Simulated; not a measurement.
# Monolayer of PbI2, 3 atoms, biaxial strain +4.0 %

What do PBEsol, HSE06 and r²SCAN give for the perfect crystal in this cell, and at what cost?

Program: an electronic-structure code, PAW, plane waves. These are calculated values, not measurements.

## (1) The system as built

3 atoms (1 Pb, 2 I); a = 4.727 Å, b = 4.727 Å, c = 18.000 Å, α = 90.00°, β = 90.00°, γ = 120.00°.

Steps to follow: (2) PBEsol relaxation at a 9×9×1 mesh, on 7 threads of Arm Neoverse-V2; (3) HSE06 single point at a 6×6×1 mesh, on 7 threads of Arm Neoverse-V2; (4) r²SCAN single point at a 6×6×1 mesh, on 7 threads of Arm Neoverse-V2.

Structure file:

```
Pb I
1.0
     4.72691    0.00000    0.00000
    -2.36346    4.09362    0.00000
     0.00000    0.00000   18.00000
Pb I
1 2
Direct
  0.00000 0.00000 0.50000
  0.33333 0.66667 0.60320
  0.66667 0.33333 0.39680
```

## (2) PBEsol relaxation in the fixed cell

The input, in.yaml:

```yaml
crystal:
  lattice:
    - [4.726910, 0.000000, 0.000000]
    - [-2.363455, 4.093624, 0.000000]
    - [0.000000, 0.000000, 18.000000]
  atoms:
    - { symbol: Pb, position: [0.000000, 0.000000, 0.500000] }
    - { symbol: I, position: [0.333333, 0.666667, 0.603196] }
    - { symbol: I, position: [0.666667, 0.333333, 0.396804] }
kpoints:
  mp_grid: { grid: [9, 9, 1] }
hamiltonian:
  xc: pbesol
scf:
  occupations: { method: fermi_dirac, width: 0.01 }
relax:
  f_tol: 0.03
  max_steps: 80
  escape_saddle: false
  adjacent_minimum: "off"
output:
  forces: true
  eigenvalues: true
  populations: true
```

Run with:

```sh
dft run in.yaml --threads 7 --pin off --max-ram 13300MiB --runs-dir r --events-out ev --progress --plain
```

Further steps of the session: HSE06 single point; r²SCAN single point.

**Question.** What will these runs give? Wanted: for each run, top filled to lowest empty; top filled below vacuum; energy.

**Answer**, as computed:

```
             level                   time  k points  top filled to lowest empty (eV)  top filled below vacuum (eV)  energy (eV/atom)
PBEsol, relaxation  4.3 s (7 CPU threads)     9×9×1                             2.27                          6.47        -8873.7626
             HSE06   33 s (7 CPU threads)     6×6×1                             3.08                          6.99        -8982.4180
            r²SCAN  2.6 s (7 CPU threads)     6×6×1                             2.74                          6.71        -8993.0443
```

```
     quantity                             value
   relaxation  3 recorded steps, 0.04 eV gained
largest shift      0.11 Å (I3 and others alike)
```

**Reading.** The relaxation lowers the energy by 0.04 eV; the largest shift is 0.11 Å (I3 and others alike). At the same k points, r²SCAN gives a spacing 0.34 eV smaller than the 3.08 eV of HSE06. Rows on different k points differ by sampling as well as by level. Exact exchange costs time: HSE06 ran about 13 times as long as r²SCAN on the same kind of device. No spin–orbit coupling is included; with elements this heavy it would shift the edges.
